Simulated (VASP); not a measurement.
# B₂₇As₂₆: charge states: vacancy of As

B₂₇As₂₆, defect, 53 atoms in the cell. PBE, charged point defect in a supercell; PAW potentials As, B (PBE set).

Defect: vacancy of As; Charges run (e): 3, 2, 1, 0; Atoms relaxed: yes.

## Input

INCAR.step1:
```
SYSTEM = B27As26
  PREC = Accurate
  ENCUT = 480
  EDIFF = 1E-7
  ISMEAR = 0
  SIGMA = 0.05
  ALGO = Normal
  LREAL = .False.
  LASPH = .True.
  NELM = 100
  LWAVE = .False.
  LCHARG = .False.
  IBRION = 2
  NSW = 30
  ISIF = 3
  EDIFFG = -0.005
  KPAR = 4
```

INCAR.step2:
```
SYSTEM = B27As26
  PREC = Accurate
  ENCUT = 450
  EDIFF = 1E-8
  ISMEAR = 0
  SIGMA = 0.05
  ALGO = Normal
  LREAL = .False.
  LASPH = .True.
  NELM = 100
  LWAVE = .False.
  LCHARG = .False.
  LEPSILON = .True.
  IBRION = 8
  KPAR = 4
```

INCAR.step3:
```
SYSTEM = B27As26
  PREC = Accurate
  ENCUT = 320
  EDIFF = 1E-6
  ISMEAR = 1
  SIGMA = 0.15
  ALGO = Normal
  LREAL = .False.
  LASPH = .True.
  NELM = 100
  LWAVE = .False.
  LCHARG = .False.
  IBRION = 2
  NSW = 25
  ISIF = 3
  EDIFFG = -0.01
  KPAR = 4
```

INCAR.step4, as INCAR.step3 but for:
```
- ENCUT = 320
- IBRION = 2
- NSW = 25
- ISIF = 3
- EDIFFG = -0.01
+ ENCUT = 400
```

INCAR.step5, as INCAR.step4 but for:
```
- ENCUT = 400
- ISMEAR = 1
- SIGMA = 0.15
+ ENCUT = 480
+ ISMEAR = 0
+ SIGMA = 0.05
+ IBRION = 2
+ NSW = 25
+ ISIF = 3
+ EDIFFG = -0.01
```

INCAR.step6, as INCAR.step5 but for:
```
- ENCUT = 480
- IBRION = 2
- NSW = 25
- ISIF = 3
- EDIFFG = -0.01
+ ENCUT = 400
```

INCAR.step7, as INCAR.step6 but for:
```
- LREAL = .False.
- KPAR = 4
+ LREAL = Auto
+ ISYM = 2
+ KPAR = 2
+ NCORE = 2
```

INCAR.step8, as INCAR.step7 but for:
```
- EDIFF = 1E-6
- ISYM = 2
+ EDIFF = 1E-5
+ ISYM = 0
+ ISPIN = 2
+ NUPDOWN = 1
+ IBRION = 2
+ NSW = 80
+ EDIFFG = -0.03
+ POTIM = 0.4
```

INCAR.step9, as INCAR.step8 but for:
```
- ISPIN = 2
- NUPDOWN = 1
+ NELECT = 208.0
```

INCAR.step10 changes the same tags again: ISPIN = 2; NELECT = 209.0; NUPDOWN = 1.

INCAR.step11, as INCAR.step10 but for:
```
- ISPIN = 2
- NUPDOWN = 1
- NELECT = 209.0
+ NELECT = 210.0
```

KPOINTS.step1:
```
k-points
0
Gamma
  8 8 8
```

KPOINTS.step2:
```
k-points
0
Gamma
  9 9 9
```

KPOINTS.step3:
```
k-points
0
Gamma
  11 11 11
```

KPOINTS.step5:
```
k-points
0
Gamma
  6 6 6
```

KPOINTS.step7:
```
k-points
0
Gamma
  2 2 2
```

POSCAR.step1:
```
BAs
1.0
    0.0000000000      2.3885000000      2.3885000000
    2.3885000000      0.0000000000      2.3885000000
    2.3885000000      2.3885000000      0.0000000000
As B
1 1
Direct
    0.2500000000      0.2500000000      0.2500000000
    0.0000000000      0.0000000000      0.0000000000
```

POSCAR.step2:
```
BAs
1.0
    0.0000000000      2.4082674641      2.4082674641
    2.4082674641      0.0000000000      2.4082674641
    2.4082674641      2.4082674641      0.0000000000
As B
1 1
Direct
    0.2500000000      0.2500000000      0.2500000000
    0.0000000000      0.0000000000      0.0000000000
```

POSCAR.step3:
```
As
1.0
    1.8807969000      1.0858786000      3.5140619900
   -1.8807969000      1.0858786000      3.5140619900
    0.0000000000     -2.1717571900      3.5140619900
As
2
Direct
    0.2260000000      0.2260000000      0.2260000000
    0.7740000000      0.7740000000      0.7740000000
```

POSCAR.step4:
```
As
1.0
    1.9097903268      1.1026179629      3.5661667991
   -1.9097903268      1.1026179629      3.5661667991
    0.0000000000     -2.2052359155      3.5661667990
As
2
Direct
    0.2270425290      0.2270425290      0.2270425290
    0.7729574710      0.7729574710      0.7729574710
```

POSCAR.step5:
```
B
1.0
    2.4550000000      1.4173949100      4.1900000000
   -2.4550000000      1.4173949100      4.1900000000
    0.0000000000     -2.8347898200      4.1900000000
B
12
Direct
    0.0102000000      0.0102000000      0.6535000000
    0.6535000000      0.0102000000      0.0102000000
    0.0102000000      0.6535000000      0.0102000000
    0.3465000000      0.9898000000      0.9898000000
    0.9898000000      0.9898000000      0.3465000000
    0.9898000000      0.3465000000      0.9898000000
    0.2212000000      0.2212000000      0.6305000000
    0.6305000000      0.2212000000      0.2212000000
    0.2212000000      0.6305000000      0.2212000000
    0.3695000000      0.7788000000      0.7788000000
    0.7788000000      0.7788000000      0.3695000000
    0.7788000000      0.3695000000      0.7788000000
```

POSCAR.step6:
```
B
1.0
    2.4496831933      1.4143252502      4.1822025969
   -2.4496831933      1.4143252502      4.1822025969
    0.0000000000     -2.8286505005      4.1822025969
B
12
Direct
    0.0102844240      0.0102844240      0.6540226190
    0.6540226190      0.0102844240      0.0102844240
    0.0102844240      0.6540226190      0.0102844240
    0.3459773810      0.9897155760      0.9897155760
    0.9897155760      0.9897155760      0.3459773810
    0.9897155760      0.3459773810      0.9897155760
    0.2210919690      0.2210919690      0.6305227430
    0.6305227430      0.2210919690      0.2210919690
    0.2210919690      0.6305227430      0.2210919690
    0.3694772570      0.7789080310      0.7789080310
    0.7789080310      0.7789080310      0.3694772570
    0.7789080310      0.3694772570      0.7789080310
```

POSCAR.step7:
```
BAs
1.0
    0.0000000000      7.2248023923      7.2248023923
    7.2248023923      0.0000000000      7.2248023923
    7.2248023923      7.2248023923      0.0000000000
As B
27 27
Direct
    0.0833333330      0.0833333330      0.0833333330
    0.0833333330      0.0833333330      0.4166666670
    0.0833333330      0.0833333330      0.7500000000
    0.0833333330      0.4166666670      0.0833333330
    0.0833333330      0.4166666670      0.4166666670
    0.0833333330      0.4166666670      0.7500000000
    0.0833333330      0.7500000000      0.0833333330
    0.0833333330      0.7500000000      0.4166666670
    0.0833333330      0.7500000000      0.7500000000
    0.4166666670      0.0833333330      0.0833333330
    0.4166666670      0.0833333330      0.4166666670
    0.4166666670      0.0833333330      0.7500000000
    0.4166666670      0.4166666670      0.0833333330
    0.4166666670      0.4166666670      0.4166666670
    0.4166666670      0.4166666670      0.7500000000
    0.4166666670      0.7500000000      0.0833333330
    0.4166666670      0.7500000000      0.4166666670
    0.4166666670      0.7500000000      0.7500000000
    0.7500000000      0.0833333330      0.0833333330
    0.7500000000      0.0833333330      0.4166666670
    0.7500000000      0.0833333330      0.7500000000
    0.7500000000      0.4166666670      0.0833333330
    0.7500000000      0.4166666670      0.4166666670
    0.7500000000      0.4166666670      0.7500000000
    0.7500000000      0.7500000000      0.0833333330
    0.7500000000      0.7500000000      0.4166666670
    0.7500000000      0.7500000000      0.7500000000
    0.0000000000      0.0000000000      0.0000000000
    0.0000000000      0.0000000000      0.3333333330
    0.0000000000      0.0000000000      0.6666666670
    0.0000000000      0.3333333330      0.0000000000
    0.0000000000      0.3333333330      0.3333333330
    0.0000000000      0.3333333330      0.6666666670
    0.0000000000      0.6666666670      0.0000000000
    0.0000000000      0.6666666670      0.3333333330
    0.0000000000      0.6666666670      0.6666666670
    0.3333333330      0.0000000000      0.0000000000
    0.3333333330      0.0000000000      0.3333333330
    0.3333333330      0.0000000000      0.6666666670
    0.3333333330      0.3333333330      0.0000000000
    0.3333333330      0.3333333330      0.3333333330
    0.3333333330      0.3333333330      0.6666666670
    0.3333333330      0.6666666670      0.0000000000
    0.3333333330      0.6666666670      0.3333333330
    0.3333333330      0.6666666670      0.6666666670
    0.6666666670      0.0000000000      0.0000000000
    0.6666666670      0.0000000000      0.3333333330
    0.6666666670      0.0000000000      0.6666666670
    0.6666666670      0.3333333330      0.0000000000
    0.6666666670      0.3333333330      0.3333333330
    0.6666666670      0.3333333330      0.6666666670
    0.6666666670      0.6666666670      0.0000000000
    0.6666666670      0.6666666670      0.3333333330
    0.6666666670      0.6666666670      0.6666666670
```

POSCAR.step8:
```
B27As26
1.0
    0.0000000000      7.2248023923      7.2248023923
    7.2248023923      0.0000000000      7.2248023923
    7.2248023923      7.2248023923      0.0000000000
As B
26 27
Direct
    0.0833333330      0.0833333330      0.4166666670
    0.0833333330      0.0833333330      0.7500000000
    0.0833333330      0.4166666670      0.0833333330
    0.0833333330      0.4166666670      0.4166666670
    0.0833333330      0.4166666670      0.7500000000
    0.0833333330      0.7500000000      0.0833333330
    0.0833333330      0.7500000000      0.4166666670
    0.0833333330      0.7500000000      0.7500000000
    0.4166666670      0.0833333330      0.0833333330
    0.4166666670      0.0833333330      0.4166666670
    0.4166666670      0.0833333330      0.7500000000
    0.4166666670      0.4166666670      0.0833333330
    0.4166666670      0.4166666670      0.4166666670
    0.4166666670      0.4166666670      0.7500000000
    0.4166666670      0.7500000000      0.0833333330
    0.4166666670      0.7500000000      0.4166666670
    0.4166666670      0.7500000000      0.7500000000
    0.7500000000      0.0833333330      0.0833333330
    0.7500000000      0.0833333330      0.4166666670
    0.7500000000      0.0833333330      0.7500000000
    0.7500000000      0.4166666670      0.0833333330
    0.7500000000      0.4166666670      0.4166666670
    0.7500000000      0.4166666670      0.7500000000
    0.7500000000      0.7500000000      0.0833333330
    0.7500000000      0.7500000000      0.4166666670
    0.7500000000      0.7500000000      0.7500000000
    0.0010588520      0.0024844970      0.9982075630
    0.9992318130      0.0027751620      0.3311395020
    0.0000000000      0.0000000000      0.6666666670
    0.9970656640      0.3323782900      0.0081801550
    0.0000000000      0.3333333330      0.3333333330
    0.0000000000      0.3333333330      0.6666666670
    0.0000000000      0.6666666670      0.0000000000
    0.0000000000      0.6666666670      0.3333333330
    0.0000000000      0.6666666670      0.6666666670
    0.3352295790      0.9983390550      0.9946572930
    0.3333333330      0.0000000000      0.3333333330
    0.3333333330      0.0000000000      0.6666666670
    0.3333333330      0.3333333330      0.0000000000
    0.3333333330      0.3333333330      0.3333333330
    0.3333333330      0.3333333330      0.6666666670
    0.3333333330      0.6666666670      0.0000000000
    0.3333333330      0.6666666670      0.3333333330
    0.3333333330      0.6666666670      0.6666666670
    0.6666666670      0.0000000000      0.0000000000
    0.6666666670      0.0000000000      0.3333333330
    0.6666666670      0.0000000000      0.6666666670
    0.6666666670      0.3333333330      0.0000000000
    0.6666666670      0.3333333330      0.3333333330
    0.6666666670      0.3333333330      0.6666666670
    0.6666666670      0.6666666670      0.0000000000
    0.6666666670      0.6666666670      0.3333333330
    0.6666666670      0.6666666670      0.6666666670
```

POSCAR.step9:
```
B27As26
1.0
    0.0000000000      7.2248023923      7.2248023923
    7.2248023923      0.0000000000      7.2248023923
    7.2248023923      7.2248023923      0.0000000000
As B
26 27
Direct
    0.0837884230      0.0841811230      0.4138098630
    0.0840193200      0.0838745370      0.7516119670
    0.0837013020      0.4140383080      0.0841467880
    0.0833372370      0.4168123850      0.4168192410
    0.0837269520      0.4138301390      0.7520502800
    0.0840121340      0.7517117610      0.0838500930
    0.0836633380      0.7521074620      0.4138400420
    0.0833788170      0.7500827600      0.7500105400
    0.4140124160      0.0838615050      0.0836264290
    0.4165803310      0.0835341650      0.4162588860
    0.4140720490      0.0837178730      0.7513945260
    0.4165817430      0.4164836790      0.0834133460
    0.4162911970      0.4168470440      0.4168486860
    0.4165004020      0.4165780690      0.7501225240
    0.4140431010      0.7515329670      0.0836616570
    0.4165166840      0.7501308110      0.4164785860
    0.4166210270      0.7500465020      0.7498055370
    0.7519133590      0.0838764850      0.0836812020
    0.7515505270      0.0841043200      0.4136912280
    0.7500915580      0.0834354860      0.7498809590
    0.7515795480      0.4138718640      0.0840879240
    0.7498742990      0.4167585910      0.4168086990
    0.7499988520      0.4165851420      0.7501897760
    0.7500376740      0.7500592010      0.0833874000
    0.7500214900      0.7501745700      0.4164972780
    0.7500489840      0.7500144730      0.7499508960
    0.9954506220      0.9951582950      0.9951447800
    0.9950287090      0.9957313600      0.3474630790
    0.0001781580      0.0001672950      0.6665154370
    0.9949916880      0.3477252870      0.9956513030
    0.9996258390      0.3336195580      0.3336505050
    0.9997420810      0.3333660200      0.6670479830
    0.0001000890      0.6666269220      0.0001606740
    0.9997824400      0.6669856290      0.3333953930
    0.0001003260      0.6667203210      0.6665985800
    0.3484360790      0.9948437910      0.9947927120
    0.3333116120      0.9998384560      0.3331004520
    0.3334978530      0.9997331950      0.6664227120
    0.3331906850      0.3333368200      0.9998980340
    0.3332122900      0.3334203900      0.3333563280
    0.3332337150      0.3332315800      0.6670244520
    0.3335074580      0.6666600040      0.9995640200
    0.3331746110      0.6669571350      0.3332685500
    0.3334026150      0.6665825990      0.6665103980
    0.6667934370      0.0001285070      0.9999220380
    0.6667793240      0.9999187240      0.3331286490
    0.6667199090      0.0000816870      0.6663910130
    0.6667453700      0.3333356920      0.9999607590
    0.6664585250      0.3335789680      0.3336400530
    0.6665140950      0.3334431960      0.6668677960
    0.6667182260      0.6664761580      0.0001209940
    0.6665459200      0.6667576720      0.3334359780
    0.6667148010      0.6666338580      0.6665608210
```

Commands (each step's output is kept before the next begins):
```
cat potpaw_PBE.64/As/POTCAR potpaw_PBE.64/B/POTCAR > POTCAR
cp INCAR.step1 INCAR
cp KPOINTS.step1 KPOINTS
cp POSCAR.step1 POSCAR
mpirun -np 4 vasp_std > vasp.out
rm WAVECAR CHG
cp INCAR.step2 INCAR
cp KPOINTS.step2 KPOINTS
cp POSCAR.step2 POSCAR
mpirun -np 4 vasp_std > vasp.out
cat potpaw_PBE.64/As/POTCAR > POTCAR
rm WAVECAR CHG
cp INCAR.step3 INCAR
cp KPOINTS.step3 KPOINTS
cp POSCAR.step3 POSCAR
mpirun -np 4 vasp_std > vasp.out
rm WAVECAR CHG
cp INCAR.step4 INCAR
cp POSCAR.step4 POSCAR
mpirun -np 4 vasp_std > vasp.out
cat potpaw_PBE.64/B/POTCAR > POTCAR
rm WAVECAR CHG
cp INCAR.step5 INCAR
cp KPOINTS.step5 KPOINTS
cp POSCAR.step5 POSCAR
mpirun -np 4 vasp_std > vasp.out
rm WAVECAR CHG
cp INCAR.step6 INCAR
cp POSCAR.step6 POSCAR
mpirun -np 4 vasp_std > vasp.out
cat potpaw_PBE.64/As/POTCAR potpaw_PBE.64/B/POTCAR > POTCAR
rm WAVECAR CHG
cp INCAR.step7 INCAR
cp KPOINTS.step7 KPOINTS
cp POSCAR.step7 POSCAR
mpirun -np 4 vasp_std > vasp.out
rm WAVECAR CHG
cp INCAR.step8 INCAR
cp POSCAR.step8 POSCAR
mpirun -np 4 vasp_std > vasp.out
rm WAVECAR CHG
cp INCAR.step9 INCAR
cp POSCAR.step9 POSCAR
mpirun -np 4 vasp_std > vasp.out
rm WAVECAR CHG
cp INCAR.step10 INCAR
mpirun -np 4 vasp_std > vasp.out
rm WAVECAR CHG
cp INCAR.step11 INCAR
mpirun -np 4 vasp_std > vasp.out
```

## Result

- Host's gap on the mesh run (eV): 1.25
- Host's energy of formation (eV/atom): -0.009

Formation energy at the valence top, As-rich:

| Charge | Uncorrected (eV) | Point-charge term (eV) | Alignment term (eV) | Corrected (eV) | Carrier in a band |
|---|---|---|---|---|---|
| 0 | 5.27 | 0.00 | 0.00 | 5.27 | none |
| +3 | 6.46 | 2.02 | -1.55 | 6.93 | hole |
| +2 | 5.85 | 0.90 | -0.91 | 5.84 | hole |
| +1 | 5.27 | 0.22 | -0.39 | 5.11 | none |

Transition levels (eV over the valence top):

| From | To | Level | Uncorrected |
|---|---|---|---|
| +1 | 0 | 0.17 | 0.00 |

Supercell on the primitive cell's vectors: (3 0 0), (0 3 0), (0 0 3).

Limits: PBE's gap of the host is below the measured one, so levels near the band edges can shift or sink into the bands; one value given alone is for the As-rich limit; a level within 0.4 eV of a band edge (0.17 eV under PBE) can belong to a shallow state that reaches beyond this cell, and then its depth isn't real; charges with an even number of electrons were run without spin, so a state with unpaired spins would lie lower than given; in charge +3, +2 the highest filled or the lowest empty level touches a band edge of the host, so the charge may be shallow there, or its level may have sunk into the band, and the corrections, made for a charge bound to the defect, may not hold.

VASP 6.6.1 took 7502 s on 4 cores (Intel Xeon Platinum 8488C (Sapphire Rapids)), a shared host.
